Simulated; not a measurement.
input.yaml

```yaml
crystal:
  lattice:
    - [2.6622519657, 0.0, 0.0]
    - [0.0, 2.6622519657, 0.0]
    - [0.0, 0.0, 2.6622519657]
  atoms:
    - { symbol: Zn, position: [0.0, 0.0, 0.0] }
hamiltonian:
  xc: revpbe
  pseudopotentials:
    kind: paw
    paw:
      Zn: "pseudopotentials/Zn.paw"
basis:
  ecutwfc: 420
  fft_grid_basis: typed
kpoints:
  mp_grid: { grid: [13, 13, 13], shift: [0, 0, 0] }
magnetization:
  spin_polarized: false
scf:
  occupations: { method: fermi_dirac, width: 0.1 }
  lower_state_search: "off"
output:
  stress: true
  write_density: true
  write_potential: true
  elf: true
  volumetric_format: npy
```

and its output:

```
Engine: dft, x86_64-unknown-linux-gnu
Pseudopotentials: kind: paw
Pseudopotential: Zn, paw, valence charge 12, recommended cutoff 420 eV (normal) 
Functional definition: revPBE
  parameter kappa = 1.245
  parameter beta = 0.06672455060314922
  exchange = pbe_x(kappa = kappa, mu = beta*pi^2/3)
  correlation = pbe_c(beta = beta)
Crystal: 1 atoms, lattice volume = 18.869 Å³
Basis set: ecut = 420 eV, 365 PW (Γ)
Bands: 10, of which v1, the nominal top of the filled ones, is band 6 counted from 1 (5 counted from 0)
Symmetry: 48 space group operations
Space group: Pm-3m (ITA 221), of the structure as read, at distance tolerance 2.7e-5 Å
k-points: 84 of 2197
Non-local potential: Zn, projectors of the file, l = 0: 2, l = 1: 2, l = 2: 3, l = 3: 1
PAW form: soft (Blöchl's): semilocal exchange-correlation on the pseudo side does not see the compensation charge
PAW frozen core: Zn, regenerated for the run's functional, and the local potential with it (the file was generated under x = pbe(κ = 0.804, μ = 0.2195149727645171), c = pbe(β = 0.06672455060314922))
PAW one-centre angular grid: Zn, 590 points (default); XC on 64 Gauss nodes
Initial density: superposition of atomic densities (neutral atoms: chi_scale 0, normalization atom), corrected by the library's trained network
Initial wavefunctions: pseudopotential atomic-orbital guess
Functional: x = revpbe(κ = 1.245, μ = 0.2195149727645171), c = pbe(β = 0.06672455060314922)
SCF iter   1: F=—  HF=-3322.682730 eV  |F-HF|=—  |Δ(HF+E_count)|=         —  Δρ=6.92e-3  dr2=4.83e-3  ethr=1.77e-3  ⟨swp⟩=5.3  Hψ=5408  notcnv=0
SCF iter   2: F=—  HF=-3322.681877 eV  |F-HF|=—  |Δ(HF+E_count)|=   8.53e-4  Δρ=1.91e-3  dr2=2.85e-4  ethr=4.02e-5  ⟨swp⟩=2.0  Hψ=2115  notcnv=0
SCF iter   3: F=—  HF=-3322.681349 eV  |F-HF|=—  |Δ(HF+E_count)|=   5.28e-4  Δρ=3.32e-4  dr2=7.47e-6  ethr=2.38e-6  ⟨swp⟩=2.0  Hψ=1339  notcnv=0
SCF iter   4: F=—  HF=-3322.681342 eV  |F-HF|=—  |Δ(HF+E_count)|=   7.55e-6  Δρ=1.84e-4  dr2=2.88e-6  ethr=6.23e-8  ⟨swp⟩=2.1  Hψ=1381  notcnv=0
SCF iter   5: F=—  HF=-3322.681344 eV  |F-HF|=—  |Δ(HF+E_count)|=   2.50e-6  Δρ=1.15e-4  dr2=1.43e-6  ethr=2.40e-8  ⟨swp⟩=2.0  Hψ=1342  notcnv=0
SCF iter   6: F=—  HF=-3322.681344 eV  |F-HF|=—  |Δ(HF+E_count)|=   2.49e-7  Δρ=6.34e-5  dr2=4.33e-7  ethr=1.19e-8  ⟨swp⟩=1.2  Hψ=895  notcnv=0
SCF iter   7: F=-3322.681344 eV  HF=-3322.681344 eV  |F-HF|=1.23e-8  |Δ(HF+E_count)|=   1.36e-7  Δρ=1.04e-5  dr2=1.17e-8  ethr=8.33e-10  ⟨swp⟩=5.9  Hψ=4752  notcnv=0
SCF 1 converged in 7 iterations: F = -3322.681344 eV  dr2 = 1.17e-8
SCF converged after 7 iterations
Free energy (F): -3322.681344 eV
Harris-Foulkes:  -3322.681344 eV  (|F-HF|=1.23e-8)
Internal energy: -3322.670869 eV  (E = F + TS)
E sigma→0 (E₀):  -3322.676106 eV
Entropy (-TS):   -0.010474 eV (-10.474 meV/atom)
Fermi energy:    8.117233 eV
--- Per-component energies (eV) ---
  E_band       = 18.697588
  E_kinetic    = 129.891096
  E_local      = -1705.844272  (includes V_loc(G=0)·N_el)
  E_nonlocal   = 610.757751
  E_hartree    = 713.300436
  E_xc         = -137.157323
  E_vxc        = -51.057330  (∫ρ·V_xc dr)
  E_paw        = -1828.617925  (= ΣΔE_a)
  E_vpaw       = -391.655978  (= ΣTr[D̂ρ^β])
  E_aug_tail   = -0.000380  (compensation charges beyond the density's cutoff)
  E_ewald      = -1104.943349
  E_core_change = -0.056904  (= ΣΔE_core)
  E_smearing   = -0.010474  (= −TS)
  E_closure    = -0.000000  (closes the sum)
  Σ components = -3322.681344   (vs F -3322.681344, Δ=0.00e0)
--- Stress (GPa, compression-positive) ---
        0.041300       0.000000       0.000000
       -0.000000       0.041300       0.000000
        0.000000       0.000000       0.041300
  P = ⅓ Tr σ = 0.0413 GPa (0.413 kbar)
--- Band table (eV; the first three rows and the last of 84) ---
  k-point 0: bands = ["-0.6417", "0.3101", "0.3101", "1.3814", "1.3814", "1.3814", "19.9684", "19.9684", "19.9684", "22.7567"]
  k-point 1: bands = ["-0.5154", "0.3165", "0.3450", "1.3629", "1.3629", "1.3829", "18.1260", "20.1153", "20.1153", "22.8487"]
  k-point 2: bands = ["-0.1707", "0.3346", "0.4786", "1.3122", "1.3122", "1.3872", "15.4394", "20.5491", "20.5491", "23.1307"]
  k-point 83: bands = ["0.5659", "0.5754", "0.5754", "1.6279", "1.6279", "12.5569", "13.4248", "13.4248", "17.2688", "18.0457"]
```

Timing: the revPBE equation of state behind this took 1 s of wall time on 2 threads of Intel Xeon Platinum 8259CL (Skylake/Cascade Lake). The host was shared with other jobs. The program was a development build.
